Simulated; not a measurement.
Energy ranking of ZrF structures

These are results of DFT PBE, scalar-relativistic, plane waves, PAW, not measurements. All cells share a 420 eV cutoff and Γ-centred k meshes spaced at most about 0.3 Å⁻¹ (about 0.25 or finer for metals, 2π included). No spin polarisation.

Formation energies are uncorrected and refer to the elements' standard structures at the same level (F₂ as a molecule).

All energies are static (0 K, no zero-point motion). Larger cells and other orderings weren't all tried, so the list isn't exhaustive. In Cmmm, R-3m, P3_221, Fm-3m, Pm-3m an odd number of electrons in the primitive cell allows no gap without spin; a larger cell or a magnetic state could open one. A magnetic state wasn't ruled out in cells without spin, among them Cmmm, R-3m, P3_221, Fm-3m, Pm-3m.

Invented guesses were relaxed alike, and ends that match in structure were merged. ΔE counts from the first row. Coordination counts F atoms around Zr (those within 1.25 times the shortest such distance or 1.15 times the sum of covalent radii). The ends were matched against large subsets of the Crystallography Open Database and the Materials Project, so a missing match doesn't prove that a structure is unreported.

| # | reached from | type and space group | atoms | Å³/atom | coordination | ΔE (meV/atom) | gap on mesh (eV) | in databases |
| --- | --- | --- | --- | --- | --- | --- | --- | --- |
| 1 | random cell | litharge, P4/nmm (No. 129) | 4 | 15.6 | Zr 4 | 0 | 0.00 | no match |
| 2 | tenorite type (C2/c), changed on relaxing | cooperite, P4_2/mmc (No. 131) | 4 | 16.5 | Zr 4 | 337 | 0.00 | no match |
| 3 | wurtzite type (P6_3mc) | P6_3mc (No. 186) | 4 | 16.3 | Zr 4 | 450 | 0.00 | no match |
| 4 | MoW type (Cmmm) | Cmmm (No. 65) | 2 | 16.3 | Zr 4 | 494 | 0.00 | no match |
| 5 | PdAu type (R-3m) | R-3m (No. 166) | 2 | 15.1 | Zr 6 | 692 | 0.00 | no match |
| 6 | cinnabar type (P3_221) | cinnabar, P3_221 (No. 154) | 6 | 17.5 | Zr 2 | 784 | 0.00 | no match |
| 7 | SmS type (Fm-3m) | rock salt, Fm-3m (No. 225) | 2 | 14.9 | Zr 6 | 872 | 0.00 | no match |
| 8 | YbZn type (Pm-3m) | caesium chloride, Pm-3m (No. 221) | 2 | 15.2 | Zr 8 | 1186 | 0.00 | no match |

The lowest: Space group P4/nmm (No. 129), tetragonal, a = 3.395 Å, c = 5.400 Å. Around Zr lie 4 F at 2.35 Å; around F lie 4 Zr at 2.35 Å and 4 F at 2.40 Å. Its energy over the elements is −2.15 eV/atom. It lies below the elements, which doesn't yet make it stable against other compounds or structures. An observed structure of this formula, if there is one, may be missing.

```cif
data_structure
_symmetry_space_group_name_H-M 'P4/nmm:1'
_symmetry_Int_Tables_number 129
_cell_length_a 3.3946
_cell_length_b 3.3946
_cell_length_c 5.3996
_cell_angle_alpha 90.000
_cell_angle_beta 90.000
_cell_angle_gamma 90.000
_cell_volume 62.22
loop_
_atom_site_label
_atom_site_type_symbol
_atom_site_symmetry_multiplicity
_atom_site_Wyckoff_symbol
_atom_site_fract_x
_atom_site_fract_y
_atom_site_fract_z
_atom_site_occupancy
Zr1 Zr 2 c 0.00000 0.50000 0.19893 1
F1 F 2 b 0.00000 0.00000 0.50000 1
```

The second: Space group P4_2/mmc (No. 131), tetragonal, a = 3.782 Å, c = 4.617 Å. Zr has 4 F at 2.22 Å; F is surrounded by 4 Zr at 2.22 Å and 2 F at 2.31 Å. Counting F atoms around Zr, the first and the second both have Zr 4. Cells relaxed within their symmetry can be saddle points. Some structure types and database cells were kept out of the candidates from the start, so a known form may be missing.
